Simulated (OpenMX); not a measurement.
# AgAu (P4/mmm) in OpenMX: a series of runs

The runs below take AgAu through single point, with PBE.

Everything below comes from runs of OpenMX 3.8.5. Logs are shortened: lines on timing, memory, paths and dates and some standing lists are left out, and cuts for length are marked.

### 1 The crystal as given

It takes space group P4/mmm (No. 123, tetragonal). The conventional cell has a = 2.801 Å, b = 2.801 Å, c = 4.190 Å, α = 90.00°, β = 90.00°, γ = 90.00°. Ag (site symmetry 4/mmm) is surrounded by 4 Ag at 2.80 Å and 8 Au at 2.88 Å. Au (site symmetry 4/mmm) is surrounded by 4 Au at 2.80 Å and 8 Ag at 2.88 Å.

The cell was built by a generator and needn't be a form met in nature.

### 2 Single point, PBE

The input, AgAu.dat:

```
System.CurrrentDirectory             ./
System.Name                          AgAu
DATA.PATH                            ./DFT_DATA13
level.of.stdout                      1
level.of.fileout                     0
Species.Number                       2
<Definition.of.Atomic.Species
  Ag  Ag7.0-s3p2d2           Ag_PBE13
  Au  Au7.0-s3p2d2f1         Au_PBE13
Definition.of.Atomic.Species>

Atoms.Number                         2
Atoms.SpeciesAndCoordinates.Unit     FRAC
<Atoms.SpeciesAndCoordinates
    1  Ag    0.0000000000    0.0000000000    0.0000000000   8.500  8.500
    2  Au    0.5000000000    0.5000000000    0.5000000000   8.500  8.500
Atoms.SpeciesAndCoordinates>

Atoms.UnitVectors.Unit               Ang
<Atoms.UnitVectors
     2.8012800000    0.0000000000    0.0000000000
     0.0000000000    2.8012800000    0.0000000000
     0.0000000000    0.0000000000    4.1895200000
Atoms.UnitVectors>

scf.XcType                           GGA-PBE
scf.SpinPolarization                 off
scf.ElectronicTemperature            580.226
scf.energycutoff                     400.0
scf.maxIter                          100
scf.EigenvalueSolver                 band
scf.Kgrid                            7 7 5
scf.Mixing.Type                      rmm-diisk
scf.Init.Mixing.Weight               0.05
scf.Min.Mixing.Weight                0.001
scf.Max.Mixing.Weight                0.3
scf.Mixing.History                   25
scf.Mixing.StartPulay                8
scf.criterion                        1.0e-8
scf.stress.tensor                    on
MD.Type                              nomd
```

Potentials or basis: OpenMX 2013 PBE set, Ag7.0-s3p2d2, Au7.0-s3p2d2f1, grid cutoff 400 Ry.

Started as:

```bash
openmx AgAu.dat -nt 1 > AgAu.std
```

AgAu.out:

```text
Required cutoff energy (Ryd) for 3D-grids = 400.0000
      Used cutoff energy (Ryd) for 3D-grids = 431.4447, 431.4447, 393.6530
  Num. of grids of a-, b-, and c-axes = 35, 35, 50

  Num.Grid1.    35
  Num.Grid2.    35
  Num.Grid3.    50

  Cell_Volume =    221.857347606054 (Bohr^3)
  GridVol     =      0.003622160777 (Bohr^3)
  Cell vectors (bohr) of the grid cell (gtv)
    gtv_a =  0.151247189065,  0.000000000000,  0.000000000000
    gtv_b =  0.000000000000,  0.151247189065,  0.000000000000
    gtv_c =  0.000000000000,  0.000000000000,  0.158340896473
    |gtv_a| =  0.151247189065
    |gtv_b| =  0.151247189065
    |gtv_c| =  0.158340896473

***********************************************************

***********************************************************
                  SCF history at MD= 1
***********************************************************

   SCF=   1  NormRD=  1.000000000000  Uele= -32.164963683414
   SCF=   2  NormRD=  1.027090796843  Uele= -32.276259611876
   SCF=   3  NormRD=  0.984645792803  Uele= -32.319438271645
   SCF=   4  NormRD=  0.515538935659  Uele= -32.828062928504
   SCF=   5  NormRD=  0.321008837136  Uele= -33.046029573686
   SCF=   6  NormRD=  0.219495523671  Uele= -33.143826887636
   SCF=   7  NormRD=  0.154871441484  Uele= -33.190205685518
   SCF=   8  NormRD=  0.110048673776  Uele= -33.213692296171
   SCF=   9  NormRD=  0.003135977841  Uele= -33.245984705683
   SCF=  10  NormRD=  0.001266959619  Uele= -33.248303489176
   SCF=  11  NormRD=  0.001403628488  Uele= -33.248311633780
   SCF=  12  NormRD=  0.000117702850  Uele= -33.248133918067
   SCF=  13  NormRD=  0.000003195931  Uele= -33.248131650638
   SCF=  14  NormRD=  0.000000626031  Uele= -33.248131527595
   SCF=  15  NormRD=  0.000000040585  Uele= -33.248131678071
   SCF=  16  NormRD=  0.000000001157  Uele= -33.248131670863

***********************************************************
        Total energy (Hartree) at MD = 1
***********************************************************

  Uele.        -33.248131670863

  Ukin.         89.439651759148
  UH0.       -2871.083681452305
  UH1.           0.011907515238
  Una.         -66.419377121439
  Unl.         -23.738116222835
  Uxc0.        -15.837817211454
  Uxc1.        -15.837817211454
  Ucore.      2683.775138430064
  Uhub.          0.000000000000
  Ucs.           0.000000000000
  Uzs.           0.000000000000
  Uzo.           0.000000000000
  Uef.           0.000000000000
  UvdW           0.000000000000
  Utot.       -219.690111515037

  Note:
[... 19 lines left out ...]
  (see also PRB 72, 045121(2005) for the energy contributions)

  Chemical potential (Hartree)      -0.148784398430

***********************************************************
           Eigenvalues (Hartree) of SCF KS-eq.
***********************************************************

   Chemical Potential (Hatree) =  -0.14878439842986
   Number of States            =  34.00000000000009
   Eigenvalues
              Up-spin           Down-spin

   kloop=0
   k1=  -0.42857 k2=  -0.42857 k3=  -0.40000

    1   -2.23991201350678  -2.23991201350678
    2   -2.23991151940460  -2.23991151940460
    3   -2.23720506702790  -2.23720506702790
    4   -2.18428990794742  -2.18428990794742
    5   -2.18427278666058  -2.18427278666058
    6   -2.18264966099080  -2.18264966099080
[... 16 lines left out ...]
   23    0.26105322410051   0.26105322410051
   24    0.30893700656563   0.30893700656563
   [... 21 higher levels ...]

   kloop=1
   k1=  -0.42857 k2=  -0.42857 k3=  -0.20000

    1   -2.24009716283730  -2.24009716283730
    2   -2.24007700450616  -2.24007700450616
    3   -2.23724113848154  -2.23724113848154
    4   -2.18437865969483  -2.18437865969483
    5   -2.18437520200886  -2.18437520200886
    6   -2.18273333402453  -2.18273333402453
[... 16 lines left out ...]
   23    0.26118132524830   0.26118132524830
   24    0.29696687085007   0.29696687085007
   [... 21 higher levels ...]

   [... 120 further k-points ...]

   kloop=122
   k1=   0.00000 k2=  -0.00000 k3=   0.00000

    1   -2.23844667630501  -2.23844667630501
    2   -2.23482781520831  -2.23482781520831
    3   -2.23482766116328  -2.23482766116328
    4   -2.18317221004236  -2.18317221004236
    5   -2.18037532331360  -2.18037532331360
    6   -2.18037525945056  -2.18037525945056
[... 16 lines left out ...]
   23    0.56618966190583   0.56618966190583
   24    0.77482656407504   0.77482656407504
   [... 21 higher levels ...]

***********************************************************
                   Mulliken populations
***********************************************************

  Total spin moment (muB)   0.000000000

                    Up spin      Down spin     Sum           Diff
      1   Ag      8.396305661  8.396305661  16.792611322   0.000000000
      2   Au      8.603694339  8.603694339  17.207388678   0.000000000

 Sum of MulP: up   =    17.00000 down          =    17.00000
              total=    34.00000 ideal(neutral)=    34.00000

  Decomposed Mulliken populations

    1   Ag          Up spin      Down spin     Sum           Diff
            multiple
  s           0    0.316746440  0.316746440   0.633492880   0.000000000
   sum over m      0.316746440  0.316746440   0.633492880   0.000000000
  s           1    0.004304108  0.004304108   0.008608215   0.000000000
   sum over m      0.004304108  0.004304108   0.008608215   0.000000000
  s           2    0.001221477  0.001221477   0.002442953   0.000000000
   sum over m      0.001221477  0.001221477   0.002442953   0.000000000
   sum over m+mul  0.322272024  0.322272024   0.644544048   0.000000000
  px          0    0.999050342  0.999050342   1.998100685   0.000000000
  py          0    0.999050344  0.999050344   1.998100688   0.000000000
  pz          0    0.998861963  0.998861963   1.997723927   0.000000000
   sum over m      2.996962650  2.996962650   5.993925299   0.000000000
  px          1    0.077044111  0.077044111   0.154088222   0.000000000
  py          1    0.077044694  0.077044694   0.154089389   0.000000000
  pz          1    0.082545792  0.082545792   0.165091583   0.000000000
   sum over m      0.236634597  0.236634597   0.473269194   0.000000000
   sum over m+mul  3.233597247  3.233597247   6.467194494   0.000000000
  d3z^2-r^2   0    0.967121641  0.967121641   1.934243283   0.000000000
  dx^2-y^2    0    0.962308673  0.962308673   1.924617347   0.000000000
  dxy         0    0.969544483  0.969544483   1.939088965   0.000000000
  dxz         0    0.956181355  0.956181355   1.912362710   0.000000000
  dyz         0    0.956181264  0.956181264   1.912362527   0.000000000
   sum over m      4.811337416  4.811337416   9.622674832   0.000000000
  d3z^2-r^2   1    0.006896193  0.006896193   0.013792385   0.000000000
  dx^2-y^2    1    0.006136960  0.006136960   0.012273921   0.000000000
  dxy         1    0.008617283  0.008617283   0.017234566   0.000000000
  dxz         1    0.003724288  0.003724288   0.007448575   0.000000000
  dyz         1    0.003724251  0.003724251   0.007448502   0.000000000
   sum over m      0.029098974  0.029098974   0.058197949   0.000000000
   sum over m+mul  4.840436390  4.840436390   9.680872780   0.000000000

    2   Au          Up spin      Down spin     Sum           Diff
            multiple
  s           0    0.425144053  0.425144053   0.850288106   0.000000000
   sum over m      0.425144053  0.425144053   0.850288106   0.000000000
  s           1   -0.003095662 -0.003095662  -0.006191324   0.000000000
   sum over m     -0.003095662 -0.003095662  -0.006191324   0.000000000
  s           2    0.003432330  0.003432330   0.006864659   0.000000000
   sum over m      0.003432330  0.003432330   0.006864659   0.000000000
   sum over m+mul  0.425480721  0.425480721   0.850961441   0.000000000
  px          0    0.990686983  0.990686983   1.981373967   0.000000000
  py          0    0.990686992  0.990686992   1.981373984   0.000000000
  pz          0    0.992051179  0.992051179   1.984102358   0.000000000
   sum over m      2.973425154  2.973425154   5.946850309   0.000000000
  px          1    0.126093723  0.126093723   0.252187446   0.000000000
  py          1    0.126094581  0.126094581   0.252189162   0.000000000
  pz          1    0.106981889  0.106981889   0.213963779   0.000000000
   sum over m      0.359170193  0.359170193   0.718340386   0.000000000
   sum over m+mul  3.332595348  3.332595348   6.665190695   0.000000000
  d3z^2-r^2   0    0.956367193  0.956367193   1.912734386   0.000000000
  dx^2-y^2    0    0.931719594  0.931719594   1.863439188   0.000000000
  dxy         0    0.968869014  0.968869014   1.937738028   0.000000000
  dxz         0    0.948918459  0.948918459   1.897836917   0.000000000
  dyz         0    0.948918421  0.948918421   1.897836841   0.000000000
   sum over m      4.754792680  4.754792680   9.509585361   0.000000000
  d3z^2-r^2   1    0.007434866  0.007434866   0.014869733   0.000000000
  dx^2-y^2    1   -0.000442554 -0.000442554  -0.000885107   0.000000000
  dxy         1    0.010718200  0.010718200   0.021436401   0.000000000
  dxz         1    0.004995508  0.004995508   0.009991016   0.000000000
  dyz         1    0.004995497  0.004995497   0.009990993   0.000000000
   sum over m      0.027701518  0.027701518   0.055403035   0.000000000
   sum over m+mul  4.782494198  4.782494198   9.564988396   0.000000000
  f5z^2-3r^2  0    0.011489085  0.011489085   0.022978170   0.000000000
  f5xz^2-xr^2 0    0.006539152  0.006539152   0.013078303   0.000000000
  f5yz^2-yr^2 0    0.006539171  0.006539171   0.013078343   0.000000000
  fzx^2-zy^2  0    0.014598171  0.014598171   0.029196342   0.000000000
  fxyz        0    0.005180690  0.005180690   0.010361380   0.000000000
  fx^3-3*xy^2 0    0.009388893  0.009388893   0.018777786   0.000000000
  f3yx^2-y^3  0    0.009388911  0.009388911   0.018777821   0.000000000
   sum over m      0.063124073  0.063124073   0.126248146   0.000000000
   sum over m+mul  0.063124073  0.063124073   0.126248146   0.000000000

***********************************************************
       xyz-coordinates (Ang) and forces (Hartree/Bohr)
***********************************************************

<coordinates.forces
  2
    1    Ag     0.00000   0.00000   0.00000  -0.000000000111 -0.000000000000 -0.000000000000
    2    Au     1.40064   1.40064   2.09476   0.000000000110 -0.000000000000  0.000000000000
coordinates.forces>

***********************************************************
       Fractional coordinates of the final structure
***********************************************************

     1     Ag     0.00000000000000   0.00000000000000   0.00000000000000
     2     Au     0.50000000000000   0.50000000000000   0.50000000000000
```

Wall time 2 min (1 thread of Arm Neoverse V1, shared host); peak memory 0.91 GiB.

What came out:

* Free energy: -5978.0794 eV
* Pressure: 15.3 GPa
* Band gap on the k mesh: none (metal or under the smearing width)
* Mulliken charges: Ag +0.21; Au -0.21 e

Levels at points of the mesh, in eV from the Fermi level:
| k point | band 15 | band 16 | band 17 | band 18 | band 19 | band 20 |
| --- | --- | --- | --- | --- | --- | --- |
| (0.00, 0.00, 0.00) | -2.07 | -2.03 | -2.03 | 0.72 | 6.09 | 12.17 |

Caveat: Mulliken charges move with the basis; the basis of atomic orbitals isn't converged, which shifts pressures, moduli and gaps. The run has no spin-orbit coupling, so splittings on Au are missing.

### 3 Single point, PBE

This run uses another cell than the first one, of 17.13 Å³/atom, 1.042 times its volume.

AgAu.dat, as its differences from that of step 2:

```diff
@@ -20,4 +20,4 @@
 <Atoms.UnitVectors
-     2.8012800000    0.0000000000    0.0000000000
-     0.0000000000    2.8012800000    0.0000000000
+     2.8596400000    0.0000000000    0.0000000000
+     0.0000000000    2.8596400000    0.0000000000
      0.0000000000    0.0000000000    4.1895200000
```

Potentials or basis: OpenMX 2013 PBE set, Ag7.0-s3p2d2, Au7.0-s3p2d2f1, grid cutoff 400 Ry.

Started as:

```bash
openmx AgAu.dat -nt 1 > AgAu.std
```

It took 1.9 min on 1 thread of Arm Neoverse V1, shared host; peak memory 0.88 GiB.

The run converged. Its results:

* Free energy: -5978.1897 eV
* Pressure: 7.8 GPa
* Band gap on the k mesh: none (metal or under the smearing width)
* Mulliken charges: Ag +0.19; Au -0.19 e

Levels at points of the mesh, in eV from the Fermi level:
```
           k point  band 13  band 14  band 15  band 16  band 17  band 18  band 19  band 20  band 21  band 22
(0.00, 0.00, 0.00)    -3.47    -3.35    -2.13    -2.05    -2.05     1.01     6.08    11.61    11.61    18.40
```

Caveat: Mulliken charges move with the basis; the basis of atomic orbitals isn't converged, which shifts pressures, moduli and gaps. Spin-orbit coupling is left out, which matters for the levels of Au.

### 4 Single point, PBE

This run uses another cell than the first one, of 17.84 Å³/atom, 1.085 times its volume.

AgAu.dat, as its differences from that of step 3:

```diff
@@ -20,4 +20,4 @@
 <Atoms.UnitVectors
-     2.8596400000    0.0000000000    0.0000000000
-     0.0000000000    2.8596400000    0.0000000000
+     2.9180000000    0.0000000000    0.0000000000
+     0.0000000000    2.9180000000    0.0000000000
      0.0000000000    0.0000000000    4.1895200000
```

Started as:

```bash
openmx AgAu.dat -nt 1 > AgAu.std
```

It took 1.8 min on 1 thread of Arm Neoverse V1, shared host; peak memory 0.86 GiB.

It converged, with:

* Free energy: -5978.2366 eV
* Pressure: 1.9 GPa
* Band gap on the k mesh: none (metal or under the smearing width)
* Mulliken charges: Ag +0.18; Au -0.18 e

Levels at points of the mesh, in eV from the Fermi level:
```
           k point  band 13  band 14  band 15  band 16  band 17  band 18  band 19  band 20  band 21  band 22
(0.00, 0.00, 0.00)    -3.37    -3.33    -2.17    -2.08    -2.08     1.29     6.07    11.08    11.08    18.06
```

Caveat: Mulliken charges move with the basis; the basis of atomic orbitals isn't converged, which shifts pressures, moduli and gaps. Spin-orbit coupling is left out, which matters for the levels of Au.

### 5 Single point, PBE

This run uses another cell than the first one, of 18.56 Å³/atom, 1.129 times its volume.

AgAu.dat, as its differences from that of step 4:

```diff
@@ -20,4 +20,4 @@
 <Atoms.UnitVectors
-     2.9180000000    0.0000000000    0.0000000000
-     0.0000000000    2.9180000000    0.0000000000
+     2.9763600000    0.0000000000    0.0000000000
+     0.0000000000    2.9763600000    0.0000000000
      0.0000000000    0.0000000000    4.1895200000
```

Started as:

```bash
openmx AgAu.dat -nt 1 > AgAu.std
```

Wall time 1.8 min (1 thread of Arm Neoverse V1, shared host); peak memory 0.87 GiB.

Results (log left out):

```
Free energy            : -5978.2332 eV
Pressure               : -2.6 GPa
Band gap on the k mesh : none (metal or under the smearing width)
Mulliken charges       : Ag +0.16; Au -0.16 e
```

Levels at points of the mesh, in eV from the Fermi level:
| k point | band 13 | band 14 | band 15 | band 16 | band 17 | band 18 | band 19 | band 20 | band 21 | band 22 |
| --- | --- | --- | --- | --- | --- | --- | --- | --- | --- | --- |
| (0.00, 0.00, 0.00) | -3.39 | -3.22 | -2.22 | -2.11 | -2.11 | 1.55 | 6.06 | 10.58 | 10.58 | 17.98 |

Caveat: Mulliken charges move with the basis; the basis of atomic orbitals isn't converged, which shifts pressures, moduli and gaps.

[end of part 1 of 2]
